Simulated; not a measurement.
# Ta2N: the cost of one run

Method: DFT PBE+D3(BJ), scalar-relativistic, plane waves, PAW.

20 further runs of the same task are left out: 20 set aside as unsound or not needed.

## Step 1: Starting point

It takes space group P-3m1 (No. 164, trigonal). The conventional cell has a = 3.030 Å, b = 3.030 Å, c = 30.000 Å, α = 90.00°, β = 90.00°, γ = 120.00°. Around Ta (site symmetry 3m) lie 3 N at 2.08 Å. Around N (site symmetry -3m) lie 6 Ta at 2.08 Å.

As a file:

```cif
data_structure
_symmetry_space_group_name_H-M 'P 1'
_symmetry_Int_Tables_number 1
_cell_length_a 3.0300
_cell_length_b 3.0300
_cell_length_c 30.0000
_cell_angle_alpha 90.000
_cell_angle_beta 90.000
_cell_angle_gamma 120.000
_cell_volume 238.53
loop_
_atom_site_label
_atom_site_type_symbol
_atom_site_fract_x
_atom_site_fract_y
_atom_site_fract_z
_atom_site_occupancy
Ta1 Ta 0.33333 0.66667 0.53723 1
Ta2 Ta 0.66667 0.33333 0.46277 1
N1 N 0.00000 0.00000 0.50000 1
```

This is the geometry of the first run shown, built on a cell relaxed beforehand with the same method.

## Step 2: The scan

Atoms count from 1 in the order of the input.

The lattice constant and the thickness of a sheet are varied, nothing relaxed.

The axes are (1) lattice constant a of the sheet (both vectors scaled alike): 7 values from 2.948 to 3.194 Å; (2) thickness: height of Ta1 above Ta2, all heights scaled alike: 7 values from 2.234 to 2.480 Å.

Nothing else is relaxed. Points are written as (first, second).

## Step 3: Grid point (3.030 Å, 2.234 Å)

Along c the cell is not periodic, so the sheet has no images above or below.

input.yaml

```yaml
crystal:
  lattice:
    - [3.03, 0.0, 0.0]
    - [-1.515, 2.6240569735, 0.0]
    - [0.0, 0.0, 30.0]
  atoms:
    - { symbol: Ta, position: [0.3333333333, 0.6666666667, 0.5372333333] }
    - { symbol: Ta, position: [0.6666666667, 0.3333333333, 0.4627666667] }
    - { symbol: "N", position: [0.0, 0.0, 0.5] }
  periodic: [true, true, false]
basis:
  ecutwfc: 420
kpoints:
  mp_grid: { grid: [15, 15, 1] }
hamiltonian:
  xc: pbe
  pseudopotentials: { kind: paw, paw: { folder: soft_1 } }
  dispersion: d3bj
scf:
  occupations: { method: gaussian, width: 0.1 }
output:
  forces: true
  stress: true
  eigenvalues: true
```

Command:

```console
> dft run input.yaml --threads 1 --pin off --max-ram 3072MiB --backend cpu --events-out ev --progress --plain --runs-dir out
```

What time and memory should one allow on 1 thread of Arm Neoverse V2, shared host?

About 7.4 s, with a peak of 0.47 GiB.
